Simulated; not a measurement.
**Is this Nb₄N₃ stable against decomposition?**

Method: DFT PBE, scalar-relativistic, plane waves, PAW. All cells share a 420 eV cutoff and Γ-centred k meshes spaced at most about 0.3 Å⁻¹ (about 0.25 or finer for metals, 2π included). No spin polarisation.

The zero of energy is the elements' standard structures at the same level (N₂ as a molecule); no fitted shifts are applied.

All energies are static (0 K, no zero-point motion).

The competitors are the elements and 6 reference phases of this chemical system (from databases or known types: Nb2N, Nb3N5, Nb4N3, Nb4N5, Nb5N6, NbN), relaxed at the same level; other known phases may be missing.

The candidate was reached from: random cell.

```
CELL_PARAMETERS angstrom
3.17706 0.00000 0.00000
-1.58853 2.75141 0.00000
0.00000 0.00000 10.94079
ATOMIC_POSITIONS crystal
Nb 0.00000 0.00000 0.50000
Nb 0.00000 0.00000 0.75588
Nb 0.00000 0.00000 0.24412
Nb 0.66667 0.33333 0.00000
N 0.66667 0.33333 0.37182
N 0.66667 0.33333 0.62818
N 0.33333 0.66667 0.00000
```

Question: Where does it stand against these competitors?

Answer: Not stable. Its formation energy is -0.289 eV/atom. The lowest competing mixture at this composition is this:

```tsv
phase	space group	source	share of atoms	ΔE_f (eV/atom)
NbN	P-6m2 (No. 187)	Materials Project	0.5714	-1.133
Nb2N	P-31m (No. 162)	Materials Project	0.4286	-0.932
```

The mixture lies at -1.047 eV/atom, and the candidate lies 0.76 eV/atom above it. The candidate matches no cell in the subsets of the Crystallography Open Database and the Materials Project at hand. A phase this far over the hull is unlikely to be made.
